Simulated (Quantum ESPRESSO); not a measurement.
# 2H-MoTe2, 1 layer, rectangular cell: a series in strain along the first axis, part 2 of 7

Aim: how the results for 2H-MoTe2, 1 layer, rectangular cell change with strain along the first axis.

Quantum ESPRESSO 7.5; plane-wave DFT, PBE, GBRV ultrasoft pseudopotentials.

So far. Step 2 (Variable-cell relaxation of the reference):  The last row is no step: it is a fresh SCF in the final cell with a new plane-wave basis, -0 meV from the row before.

## (3) Relaxation with pw.x, -4 %

m0.relax.in

```
&control
  prefix = 'm0.relax'
  outdir = './out'
  pseudo_dir = './pseudo'
  nstep = 40
  forc_conv_thr = 0.0003
  calculation = 'relax'
  tstress = .true.
/
&system
  ibrav = 0
  nat = 6
  ntyp = 2
  ecutwfc = 50
  ecutrho = 250
  occupations = 'smearing'
  smearing = 'fd'
  degauss = 0.002
/
&electrons
  conv_thr = 1e-09
  mixing_beta = 0.4
  electron_maxstep = 120
  mixing_mode = 'plain'
/
&ions
/
ATOMIC_SPECIES
  Te  127.6000  te_pbe_v1.uspp.F.UPF
  Mo  95.9500  mo_pbe_v1.uspp.F.UPF
CELL_PARAMETERS angstrom
  3.42377844192000 0.00000000000000 0.00000000000000
  0.00000000000000 6.17743994600000 0.00000000000000
  0.00000000000000 0.00000000000000 18.77410263100000
ATOMIC_POSITIONS crystal
  Te  0.999999999900 0.333331799500 0.403502200200
  Te  0.500000000000 0.833331937800 0.403502216500
  Mo  0.000000000000 0.000002960500 0.500000000000
  Mo  0.500000000000 0.500002898100 0.500000000000
  Te  0.999999999900 0.333331799500 0.596497799800
  Te  0.500000000000 0.833331937800 0.596497783500
K_POINTS automatic
  8 6 1 0 0 0
```

Run with:

```sh
> OMP_NUM_THREADS=1 mpirun -n 4 pw.x -nk 2 -in m0.relax.in > m0.relax.out
```

What it wrote:

```text
[banner, memory and clock lines left out]
Program PWSCF v.7.5 starts
[citation notice left out]

[...]
Message from routine setup:
[...]
bravais-lattice index     =            0
     lattice parameter (alat)  =       6.4700  a.u.
     unit-cell volume          =    2679.6000 (a.u.)^3
     number of atoms/cell      =            6
     number of atomic types    =            2
     number of electrons       =        52.00
     number of Kohn-Sham states=           31
     kinetic-energy cutoff     =      50.0000  Ry
     charge density cutoff     =     250.0000  Ry
     scf convergence threshold =      1.0E-09
     mixing beta               =       0.4000
     number of iterations used =            8  plain     mixing
     energy convergence thresh.=      1.0E-04
     force convergence thresh. =      3.0E-04
     Exchange-correlation= SLA  PW   PBE  PBE
                           (   1   4   3   4   0   0   0)
     nstep                     =           40

[...]
PseudoPot. # 1 for Te read from file:
     ./pseudo/te_pbe_v1.uspp.F.UPF
     Pseudo is Ultrasoft + core correction, Zval =  6.0
     Generated by new atomic code, or converted to UPF format
     Using radial grid of  891 points,  5 beta functions with:
                l(1) =   0
                l(2) =   0
                l(3) =   1
                l(4) =   1
                l(5) =   2
     Q(r) pseudized with  6 coefficients,  rinner =    1.800   1.800   1.800
                                                       1.800   1.800

     PseudoPot. # 2 for Mo read from file:
     ./pseudo/mo_pbe_v1.uspp.F.UPF
     Pseudo is Ultrasoft + core correction, Zval = 14.0
     Generated by new atomic code, or converted to UPF format
     Using radial grid of  889 points,  6 beta functions with:
                l(1) =   0
                l(2) =   0
                l(3) =   1
                l(4) =   1
                l(5) =   2
                l(6) =   2
     Q(r) pseudized with  6 coefficients,  rinner =    1.000   1.000   1.000
                                                       1.000   1.000

     atomic species   valence    mass     pseudopotential
     Te                6.00   127.60000     Te( 1.00)
     Mo               14.00    95.95000     Mo( 1.00)

      4 Sym. Ops. (no inversion) found

[...]
number of k points=    20  Fermi-Dirac smearing, width (Ry)=  0.0020
[...]
Dense  grid:   178969 G-vectors     FFT dimensions: (  36,  60, 180)

     Smooth grid:   127983 G-vectors     FFT dimensions: (  30,  54, 160)

     Initial potential from superposition of free atoms

     starting charge      51.9970, renormalised to      52.0000

     negative rho (up, down):  4.296E-03 0.000E+00
     Starting wfcs are   42 randomized atomic wfcs

     per-process dynamical memory:   106.8 Mb

     Self-consistent Calculation

     iteration #  1     ecut=    50.00 Ry     beta= 0.40
     Davidson diagonalization with overlap
     ethr =  1.00E-02,  avg # of iterations =  2.0

     negative rho (up, down):  4.487E-03 0.000E+00

     total energy              =    -384.17594823 Ry
     estimated scf accuracy    <       1.26399478 Ry

     iteration #  2     ecut=    50.00 Ry     beta= 0.40
[...]
negative rho (up, down):  4.034E-03 0.000E+00

[...]
total energy              =    -384.26266135 Ry
     estimated scf accuracy    <       5.26745566 Ry

     iteration #  3     ecut=    50.00 Ry     beta= 0.40
[...]
negative rho (up, down):  4.069E-03 0.000E+00

[...]
total energy              =    -384.75934451 Ry
     estimated scf accuracy    <       0.07503473 Ry

     iteration #  4     ecut=    50.00 Ry     beta= 0.40
[...]
negative rho (up, down):  4.267E-03 0.000E+00

[...]
total energy              =    -384.76859177 Ry
     estimated scf accuracy    <       0.02475982 Ry

     iteration #  5     ecut=    50.00 Ry     beta= 0.40
[...]
negative rho (up, down):  4.313E-03 0.000E+00

[...]
total energy              =    -384.76864534 Ry
     estimated scf accuracy    <       0.06861378 Ry

     iteration #  6     ecut=    50.00 Ry     beta= 0.40
[...]
negative rho (up, down):  4.337E-03 0.000E+00

[...]
total energy              =    -384.76743452 Ry
     estimated scf accuracy    <       0.02470885 Ry

[...]
iteration # 20     ecut=    50.00 Ry     beta= 0.40
[...]
negative rho (up, down):  4.328E-03 0.000E+00

[...]
total energy              =    -384.76915720 Ry
     estimated scf accuracy    <       0.00000003 Ry

     iteration # 21     ecut=    50.00 Ry     beta= 0.40
[...]
negative rho (up, down):  4.328E-03 0.000E+00

[...]
total energy              =    -384.76915721 Ry
     estimated scf accuracy    <       0.00000002 Ry

     iteration # 22     ecut=    50.00 Ry     beta= 0.40
[...]
negative rho (up, down):  4.328E-03 0.000E+00

[...]
total energy              =    -384.76915721 Ry
     estimated scf accuracy    <          1.0E-09 Ry

     iteration # 23     ecut=    50.00 Ry     beta= 0.40
[...]
negative rho (up, down):  4.328E-03 0.000E+00

[...]
End of self-consistent calculation

          k = 0.0000 0.0000 0.0000 ( 15963 PWs)   bands (ev):

   -59.9310 -59.9217 -34.1147 -34.1117 -34.0877 -33.9838 -33.9550 -33.9280
   -12.0388 -11.1023 -10.0704  -9.8046  -4.8531  -4.3713  -3.9685  -2.7064
    -1.2821  -1.1606  -1.0793  -1.0575  -0.6643  -0.1474  -0.1274   0.0131
     0.1735   0.8373   2.3565   2.5088   3.7571   4.0414   4.0563

          k = 0.0000 0.0924 0.0000 ( 16034 PWs)   bands (ev):

   -59.9303 -59.9223 -34.1129 -34.1032 -34.0895 -33.9925 -33.9532 -33.9298
   -11.9440 -11.0368 -10.2701  -9.9252  -4.5443  -4.2667  -3.7253  -2.7606
    -1.3295  -1.2644  -1.2139  -1.0331  -0.5838  -0.2386  -0.1118  -0.1020
     0.1654   0.7025   2.3688   2.4718   3.3995   3.4570   3.8476

[...]
the Fermi energy is     1.3665 ev

!    total energy              =    -384.76915721 Ry
     estimated scf accuracy    <          5.9E-10 Ry
     smearing contrib. (-TS)   =      -0.00000000 Ry
     internal energy E=F+TS    =    -384.76915721 Ry

     The total energy is F=E-TS. E is the sum of the following terms:
     one-electron contribution =   -1589.80182230 Ry
     hartree contribution      =     798.45777415 Ry
     xc contribution           =     -96.73038611 Ry
     ewald contribution        =     503.30527705 Ry

     convergence has been achieved in  23 iterations

     negative rho (up, down):  4.328E-03 0.000E+00

     Forces acting on atoms (cartesian axes, Ry/au):

     atom    1 type  1   force =     0.00000000   -0.00594988   -0.01522534
     atom    2 type  1   force =     0.00000000   -0.00595027   -0.01522541
     atom    3 type  2   force =     0.00000000    0.01189985    0.00000000
     atom    4 type  2   force =     0.00000000    0.01190044    0.00000000
     atom    5 type  1   force =     0.00000000   -0.00594988    0.01522534
     atom    6 type  1   force =     0.00000000   -0.00595027    0.01522541

     Total force =     0.036771     Total SCF correction =     0.000052

     Computing stress (Cartesian axis) and pressure

     negative rho (up, down):  4.328E-03 0.000E+00
          total   stress  (Ry/bohr**3)                   (kbar)     P=       15.08
   0.00017948   0.00000000   0.00000000           26.40        0.00        0.00
   0.00000000   0.00005050   0.00000000            0.00        7.43        0.00
   0.00000000   0.00000000   0.00007762            0.00        0.00       11.42

     BFGS Geometry Optimization
     Energy error            =      1.4E-03 Ry
     Gradient error          =      1.5E-02 Ry/Bohr

     number of scf cycles    =   1
     number of bfgs steps    =   0

     energy             new  =    -384.7691572124 Ry

     new trust radius        =       0.0163468258 bohr
     new conv_thr            =       0.0000000010 Ry

ATOMIC_POSITIONS (crystal)
Te               0.9999999999        0.3328221157        0.4030730505
Te               0.5000000000        0.8328222209        0.4030730648
Mo               0.0000000000        0.0010223362        0.5000000000
Mo               0.5000000000        0.5010223240        0.5000000000
Te               0.9999999999        0.3328221157        0.5969269495
Te               0.5000000000        0.8328222209        0.5969269352

[...]
NEW-OLD atomic charge density approx. for the potential

     negative rho (up, down):  4.317E-03 0.000E+00

     per-process dynamical memory:   133.1 Mb

[...]
!    total energy              =    -384.77026477 Ry
[...]
Total force =     0.023714     Total SCF correction =     0.000009
[...]
number of bfgs steps    =   1
[...]
energy             new  =    -384.7702647726 Ry
[...]
new trust radius        =       0.0179815084 bohr
[...]
!    total energy              =    -384.77093487 Ry
[...]
Total force =     0.011232     Total SCF correction =     0.000022
[...]
number of bfgs steps    =   2
[...]
energy             new  =    -384.7709348653 Ry
[...]
new trust radius        =       0.0165378279 bohr
[...]
!    total energy              =    -384.77113962 Ry
[...]
Total force =     0.003166     Total SCF correction =     0.000020
[...]
number of bfgs steps    =   3
[...]
energy             new  =    -384.7711396171 Ry
[...]
new trust radius        =       0.0021060524 bohr
[...]
!    total energy              =    -384.77114875 Ry
[...]
Total force =     0.002007     Total SCF correction =     0.000007
[...]
number of bfgs steps    =   4
[...]
energy             new  =    -384.7711487491 Ry
[...]
new trust radius        =       0.0022744021 bohr
[...]
Self-consistent Calculation

     iteration #  1     ecut=    50.00 Ry     beta= 0.40
     Davidson diagonalization with overlap
     ethr =  1.00E-06,  avg # of iterations =  3.0

     Threshold (ethr) on eigenvalues was too large:
     Diagonalizing with lowered threshold

     Davidson diagonalization with overlap
     ethr =  1.99E-09,  avg # of iterations =  5.7

     negative rho (up, down):  4.297E-03 0.000E+00

     total energy              =    -384.77115360 Ry
     estimated scf accuracy    <       0.00000104 Ry

[...]
iteration # 10     ecut=    50.00 Ry     beta= 0.40
[...]
negative rho (up, down):  4.298E-03 0.000E+00

[...]
End of self-consistent calculation

          k = 0.0000 0.0000 0.0000 ( 15963 PWs)   bands (ev):

   -59.9233 -59.9142 -34.1019 -34.0924 -34.0758 -33.9668 -33.9311 -33.9045
   -11.9582 -11.0893  -9.9818  -9.7710  -4.7939  -4.3013  -3.9238  -2.6025
    -1.2072  -1.1487  -1.1367  -0.9100  -0.5475  -0.1196  -0.1085   0.1486
     0.1654   0.9346   2.3815   2.5143   3.8307   3.9840   4.0394

          k = 0.0000 0.0924 0.0000 ( 16034 PWs)   bands (ev):

   -59.9227 -59.9148 -34.1002 -34.0841 -34.0775 -33.9754 -33.9293 -33.9063
   -11.8636 -11.0228 -10.1839  -9.8939  -4.4753  -4.1951  -3.6789  -2.6643
    -1.3574  -1.1196  -1.0888  -1.0799  -0.4674  -0.2280  -0.0886   0.0477
     0.1440   0.8035   2.3685   2.4921   3.3930   3.4526   3.8374

[...]
the Fermi energy is     1.4039 ev

!    total energy              =    -384.77115386 Ry
     estimated scf accuracy    <          9.0E-12 Ry
     smearing contrib. (-TS)   =      -0.00000000 Ry
     internal energy E=F+TS    =    -384.77115386 Ry

     The total energy is F=E-TS. E is the sum of the following terms:
     one-electron contribution =   -1578.22384701 Ry
     hartree contribution      =     792.70434226 Ry
     xc contribution           =     -96.65347364 Ry
     ewald contribution        =     497.40182453 Ry

     convergence has been achieved in  10 iterations

     negative rho (up, down):  4.298E-03 0.000E+00

     Forces acting on atoms (cartesian axes, Ry/au):

     atom    1 type  1   force =     0.00000000    0.00007999    0.00005797
     atom    2 type  1   force =     0.00000000    0.00008028    0.00005772
     atom    3 type  2   force =     0.00000000   -0.00015983    0.00000000
     atom    4 type  2   force =     0.00000000   -0.00016071    0.00000000
     atom    5 type  1   force =     0.00000000    0.00007999   -0.00005797
     atom    6 type  1   force =     0.00000000    0.00008028   -0.00005772

     Total force =     0.000301     Total SCF correction =     0.000007

     Computing stress (Cartesian axis) and pressure

     negative rho (up, down):  4.298E-03 0.000E+00
          total   stress  (Ry/bohr**3)                   (kbar)     P=        8.24
   0.00014167   0.00000000   0.00000000           20.84        0.00        0.00
   0.00000000   0.00002705   0.00000000            0.00        3.98        0.00
   0.00000000   0.00000000  -0.00000063            0.00        0.00       -0.09

     Energy error            =      5.1E-06 Ry
     Gradient error          =      1.6E-04 Ry/Bohr

     bfgs converged in   6 scf cycles and   5 bfgs steps
     (criteria: energy <  1.0E-04 Ry, force <  3.0E-04 Ry/Bohr)

     End of BFGS Geometry Optimization

     Final energy             =    -384.7711538567 Ry

     File ./out/m0.relax.bfgs deleted, as requested
Begin final coordinates

ATOMIC_POSITIONS (crystal)
Te               0.9999999999        0.3322426372        0.4020304785
Te               0.5000000000        0.8322426006        0.4020304839
Mo               0.0000000000        0.0021813615        0.5000000000
Mo               0.5000000000        0.5021814961        0.5000000000
Te               0.9999999999        0.3322426372        0.5979695215
Te               0.5000000000        0.8322426006        0.5979695161
End final coordinates

[...]
```

Wall time 6.4 min (4 MPI ranks of Arm Neoverse V2, shared host); peak memory 1.1 GiB; 25 min of CPU time.

The steps of the relaxation:

```csv
step,energy less that of the first step (eV),largest force (eV/Å)
1,0.0000,0.4203
2,-0.0151,0.2826
3,-0.0242,0.1418
4,-0.0270,0.0390
5,-0.0271,0.0281
6,-0.0272,0.0041
```

The atoms that moved most (Å):

```csv
atom,dx,dy,dz,length
Te2,0.000,-0.007,-0.028,0.028
Te6,0.000,-0.007,0.028,0.028
Te5,0.000,-0.007,0.028,0.028
Te1,0.000,-0.007,-0.028,0.028
Mo4,0.000,0.013,0.000,0.013
Mo3,0.000,0.013,0.000,0.013
```

Final coordinates:

```xyz
6
Lattice="3.4238 0.0000 0.0000 0.0000 6.1774 0.0000 0.0000 0.0000 18.7741" Properties=species:S:1:pos:R:3
Te    3.4238    2.0524    7.5478
Te    1.7119    5.1411    7.5478
Mo    0.0000    0.0135    9.3871
Mo    1.7119    3.1022    9.3871
Te    3.4238    2.0524   11.2263
Te    1.7119    5.1411   11.2263
```

The relaxation lowers the energy by 5 meV an atom.

Numbers from this step:

```
free energy  : -5235.0782 eV
Fermi energy : 1.404 eV
```

(Part 2 of 7 ends here.)

[Logs are printed without paths, hosts, clocks, repeated set-up lines and the standing remarks that a program may print on its own settings, such as how far it seeks lower states.]

[Hosts, paths, dates, database ids (printed as entryN), source tags and the programs' standing remarks are cut or masked in the printed files.]

[Maps of the electrostatic potential energy from the unnamed code leave out the sawtooth potential of an applied field or a dipole correction, so their vacuum need not be flat; planar profiles and work functions include it.]
